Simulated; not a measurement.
Elements on the sites of an ideal rock salt lattice, at a guessed lattice constant:

```
CELL_PARAMETERS angstrom
-4.12690 -4.12690 0.00000
0.00000 4.12690 4.12690
-4.12690 4.12690 -4.12690
ATOMIC_POSITIONS crystal
N 0.16667 0.33333 0.83333
N 0.66667 0.33333 0.83333
N 0.50000 0.50000 0.50000
N 0.00000 0.50000 0.50000
N 0.33333 0.66667 0.16667
N 0.83333 0.66667 0.16667
N 0.16667 0.83333 0.83333
N 0.66667 0.83333 0.83333
N 0.50000 0.00000 0.50000
N 0.00000 0.00000 0.50000
N 0.33333 0.16667 0.16667
N 0.83333 0.16667 0.16667
Al 0.50000 0.00000 0.00000
Al 0.83333 0.16667 0.66667
Al 0.16667 0.33333 0.33333
Al 0.50000 0.50000 0.00000
Al 0.33333 0.66667 0.66667
Al 0.16667 0.83333 0.33333
Sc 0.00000 0.00000 0.00000
Sc 0.33333 0.16667 0.66667
Sc 0.66667 0.33333 0.33333
Sc 0.00000 0.50000 0.00000
Sc 0.83333 0.66667 0.66667
Sc 0.66667 0.83333 0.33333
```

Cell and atoms were relaxed without symmetry on coarser meshes and computed once more. Computed with DFT PBEsol, scalar-relativistic, plane waves, PAW.

Cutoff 420 eV; k points 4×4×3 on the computed 24-atom cell (Γ-centred); Gaussian smearing, width 0.02 eV; no spin polarisation.

The relaxation ran on 3×3×2 (shifted) k points with a smearing of 0.1 eV, from sites shaken by 0.02 Å.

Question: What does the relaxation give?

Answer: A volume of 9.85 Å³/atom and a gap on the mesh of 0.73 eV. It lies 1.57 eV/atom below the elements' standard states (static lattices, no corrections for gases). The atoms leave their sites by 0.05 Å (root mean square) and 0.11 Å at most, and the cell stretches by up to 0.2 % at fixed volume.

```
CELL_PARAMETERS angstrom
-4.29179 -4.28817 -0.00035
-0.00369 4.29221 4.27976
-4.29617 4.29219 -4.27606
ATOMIC_POSITIONS crystal
N 0.17221 0.34419 0.82766
N 0.66194 0.32351 0.83908
N 0.49115 0.50024 0.50017
N 0.01917 0.50075 0.50062
N 0.33401 0.66684 0.16683
N 0.83403 0.66685 0.16680
N 0.17695 0.83349 0.83342
N 0.64891 0.83295 0.83297
N 0.49596 0.98958 0.50598
N 0.00618 0.01021 0.49448
N 0.33402 0.16686 0.16681
N 0.83398 0.16682 0.16675
Al 0.49967 0.99912 0.99527
Al 0.83395 0.16684 0.66677
Al 0.16847 0.33464 0.33832
Al 0.49800 0.50040 0.00136
Al 0.33401 0.66683 0.66679
Al 0.17006 0.83333 0.33220
Sc 0.00191 0.00322 0.99968
Sc 0.33402 0.16683 0.66679
Sc 0.66617 0.33056 0.33387
Sc 0.00376 0.50079 0.00088
Sc 0.83401 0.66686 0.66678
Sc 0.66433 0.83298 0.33268
```

An odd mesh misses points on the zone edge, so a gap read on it can be too wide.

Cost: 2 runs of about 5.6 core-minutes in all (earlier runs that led there not counted), on Arm Neoverse V2 (shared hosts).